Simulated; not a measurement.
K2Se in the antifluorite structure, relaxed with r2SCAN in a PAW code. The symmetry is Fm-3m (No. 225, cubic); a = 7.681 Å in the conventional setting, 37.76 Å³ an atom. Around Se lie 8 K at 3.33 Å; around K lie 4 Se at 3.33 Å.

The axes x, y and z are those of this cell:
```
CELL_PARAMETERS angstrom
0.00000 3.84050 3.84050
3.84050 0.00000 3.84050
3.84050 3.84050 0.00000
ATOMIC_POSITIONS crystal
Se 0.00000 0.00000 0.00000
K 0.25000 0.25000 0.25000
K 0.75000 0.75000 0.75000
```

Unstrained: With PBE the valence top lies at X and the conduction bottom at Γ, 2.149 eV higher; the smallest vertical gap, at Γ, is 2.282 eV. The r2SCAN gap is indirect, 2.544 eV (X to Γ), below the direct gap of 2.677 eV at Γ. With HSE06 the valence top lies at X and the conduction bottom at Γ, 3.008 eV higher; the smallest vertical gap, at Γ, is 3.127 eV. Meshes: PBE 6×6×6, r2SCAN 6×6×6, HSE06 4×4×4. Strains are changes of length per length. After each strain the atoms were relaxed again with r2SCAN in this cell and within any symmetry left, so distortions that break it or need a larger cell weren't tested; points keep the names that they have in the unstrained zone. No spin polarisation and no zero-point or thermal motion.

Question: Estimate what isotropic +5.35 % on every length does to the gap.

Answer: PBE: the gap goes from 2.149 to 1.806 eV (-0.343 eV); the edges move from X → Γ to L → Γ. r2SCAN: the gap goes from 2.544 to 2.198 eV (-0.346 eV); the edges move from X → Γ to L → Γ. HSE06: the gap goes from 3.008 to 2.607 eV (-0.401 eV); the edges move from X → Γ to L → Γ. The r2SCAN energy rises by 44.4 meV an atom.

Question: For epitaxial +0.49 % in the xy plane, how far does the free direction move, and what happens to the gap?

Answer: The normal strain at zero normal stress is -0.39 %, 0.80 of the in-plane strain with the sign turned. PBE: the gap goes from 2.149 to 2.129 eV (-0.020 eV). r2SCAN: the gap goes from 2.544 to 2.525 eV (-0.019 eV). HSE06: the gap goes from 3.008 to 2.987 eV (-0.021 eV).

Question: Estimate what uniaxial +1.9 % along [111], other directions held does to the gap.

Answer: PBE: the gap goes from 2.149 to 2.095 eV (-0.054 eV). r2SCAN: the gap goes from 2.544 to 2.490 eV (-0.054 eV). HSE06: the gap goes from 3.008 to 2.948 eV (-0.060 eV). The r2SCAN energy rises by 1.1 meV an atom.

The runs are scalar-relativistic, without spin-orbit coupling.

The meshes of the hybrids are coarse, so their gaps aren't converged to the digits shown.

Wall-clock times with 3 atoms in the input: PBE single point (4 runs), 0.85 to 1.4 s each; r2SCAN single point (4 runs), 2.1 to 3.3 s each; HSE06 single point (4 runs), 25 to 27 s each. They ran on 4 threads of Arm Neoverse V2 (where recorded). The times give a sense of scale, and aren't a controlled comparison. Some hosts were shared with other jobs. The program was a development build.
